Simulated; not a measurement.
Structures of LiBi₃: which is lowest?

Plane-wave DFT with scalar-relativistic PAW potentials, cutoff 420 eV, Γ-centred meshes chosen by cell and gap, Gaussian smearing with energies taken to zero width. Every cell was relaxed (cell and atoms) in a run of its own, within the symmetry of its start. Functional: PBE.

Relaxed structures (starts from databases or built by putting these elements on another compound's sites):
A. P6_3/mmc, 8 atoms in the computed cell, a = 6.954 Å, c = 5.545 Å; sites (symmetry × multiplicity) Li -6m2 × 2, Bi mm2 × 6; start: built
B. Pm-3m, 4 atoms in the computed cell, a = 5.209 Å; sites (symmetry × multiplicity) Li m-3m × 1, Bi 4/mm.m × 3; start: built

Q: Rank them by energy. Could pressure change the order?

A:
```csv
structure,group,E − E(lowest) (meV/atom),V (Å³/atom),gap on mesh (eV)
A,P6_3/mmc,0.0,29.03,0.00
B,Pm-3m,400,35.33,0.00
```

A is lowest, 400 meV/atom under B. The lowest is also the densest of these, so pressure wouldn't bring one of the others in at first order. Other structures may lie lower than all of these, and vibrations aren't counted.

Spin-orbit coupling is left out, which matters for the bands of heavy elements. For Tl, Pb and Bi spin-orbit coupling shifts energies too.

Of two timed runs behind this (PBE cell relaxation; inputs of 4 to 8 atoms), the shorter needed 24 s of wall time and the longer 3.4 min, on one thread of Arm Neoverse V2. Launch command: `dft run input.yaml --threads 1 --pin off --max-ram 2560MiB --backend cpu --events-out ev --progress --plain --runs-dir out`. The hosts were shared, so the times are rough. The program was a development build.
